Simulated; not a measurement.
These are results of an electronic-structure code, DFT PBE, scalar-relativistic, plane waves, PAW, not measurements. The screen uses 420 eV, coarse Γ-centred meshes (up to 0.6 Å⁻¹ on the start cell), Gaussian smearing of 0.15 eV, tolerances of 0.08 eV/Å and 0.8 GPa and 16 steps at most, with the symmetry of each start kept. Magnetic atoms start with parallel moments. Energies are free energies per atom, good to about 0.1 eV/atom between metallic cells, end volumes are rough, and groups of ends are read at 0.1 Å.

The elements of CrCl₄ can share one set of fixed sites in Pm-3m (No. 221) in more than one way. Two unrelaxed cells with guessed sizes:

First order: Cr on 1b; Cl on 3d and 1a.

```
CELL_PARAMETERS angstrom
5.14200 0.00000 0.00000
0.00000 5.14200 0.00000
0.00000 0.00000 5.14200
ATOMIC_POSITIONS crystal
Cr 0.50000 0.50000 0.50000
Cl 0.50000 0.00000 0.00000
Cl 0.00000 0.50000 0.00000
Cl 0.00000 0.00000 0.50000
Cl 0.00000 0.00000 0.00000
```

Second order: Cr on 1a; Cl on 3d and 1b.

```
CELL_PARAMETERS angstrom
5.02654 0.00000 0.00000
0.00000 5.02654 0.00000
0.00000 0.00000 5.02654
ATOMIC_POSITIONS crystal
Cr 0.00000 0.00000 0.00000
Cl 0.50000 0.00000 0.00000
Cl 0.00000 0.50000 0.00000
Cl 0.00000 0.00000 0.50000
Cl 0.50000 0.50000 0.50000
```

Task: Which choice of sites is favoured after relaxing, and by what margin per atom?

Result: The second ends lower, by about 0.95 eV/atom. Both keep their space group. The first ends at 27.2 Å³/atom with a = 5.142 Å. Cr is surrounded by 12 Cl at 3.64 Å (long against the sum of covalent radii); Cl on a site of symmetry 4/mmm is surrounded by 2 Cl at 2.57 Å, 4 Cr at 3.64 Å and 8 Cl at 3.64 Å; Cl on a site of symmetry m-3m has 6 Cl at 2.57 Å. The second ends at 21.8 Å³/atom with a = 4.777 Å. Cr has 6 Cl at 2.39 Å; Cl on a site of symmetry 4/mmm is surrounded by 2 Cr at 2.39 Å and 12 Cl at 3.38 Å; Cl on a site of symmetry m-3m is surrounded by 12 Cl at 3.38 Å (long against the sum of covalent radii). The lowest end of the whole screen lies 0.52 eV/atom under the better of the two.

No Hubbard U is applied to the 3d shell of Cr. Other magnetic orders may lie lower. Both are trial structures, held by their symmetry.

Timing: of two of the runs behind this (PBE cell relaxation; inputs of 5 atoms), the shorter took 6 s of wall time and the longer 13 s, on one thread of Arm Neoverse V2. Launch command: `dft run input.yaml --threads 1 --pin off --max-ram 2560MiB --backend cpu --events-out ev --progress --plain --runs-dir out`. The hosts were shared with other jobs. The program was a development build.
